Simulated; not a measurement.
Consider the hydrogenolysis of a Zn–C bond: `C[CH2][Zn][CH2]C` + H₂ → `C[CH2][ZnH]` + `CC`.

Computed with an electronic-structure code on PBE0-D4/def2-TZVP structures; ΔE is electronic, products minus reactants. CCSD(T)/CBS is the MP2 limit (def2-TZVPP, def2-QZVPP) plus CCSD(T) − MP2 in def2-TZVPP, frozen cores. This one scheme is used for every species. DFT in def2-TZVPP. Scalar relativity is left out up to krypton. Each species was taken in one conformer, which may not be the lowest.

| level | ΔE (kJ/mol) |
| --- | --- |
| LDA (SPW92) | -48.7 |
| PBE | -51.9 |
| CCSD/def2-TZVPP | -58.1 |
| HF/CBS(def2) | -86.3 |

Problem. What does CCSD(T)/CBS give? (An estimate is asked.)

Solution. The program gave: -47.7 kJ/mol. The listed levels differ from it by -1.0, -4.2, -10.4, -38.6 kJ/mol.

Largest T1 diagnostic among the species: 0.013.

The D4 term adds +6.6 kJ/mol with B3LYP and +3.8 kJ/mol with PBE0; it sums over pairs of atoms, weighted by their polarisabilities, and B3LYP, whose exchange is more repulsive, gets the larger term. From r2SCAN to r2SCAN0 (25 % exact exchange), in def2-TZVPP and without D4, ΔE moves by −5.5 kJ/mol.

B3LYP here is the variant with VWN-RPA as its local correlation; programs differ in this.

CCSD(T)/CBS has its own doubt, a few kJ/mol, so smaller differences from it don't rank the levels.

Wall times of runs on species here (2 to 15 atoms): PBE0-D4/def2-TZVPP single point (4 runs), 0.05 to 3.9 s each on 2 to 4 threads, plus one NVIDIA H100 GPU for one of the runs; CCSD(T)/def2-QZVPP single point (2 runs), 0.15 s to 4.8 min each on 2 threads. They ran on AMD EPYC 7R13 or Arm Neoverse V2 (where recorded). Some hosts and some GPUs were shared, so the times are rough. The program was a development build.
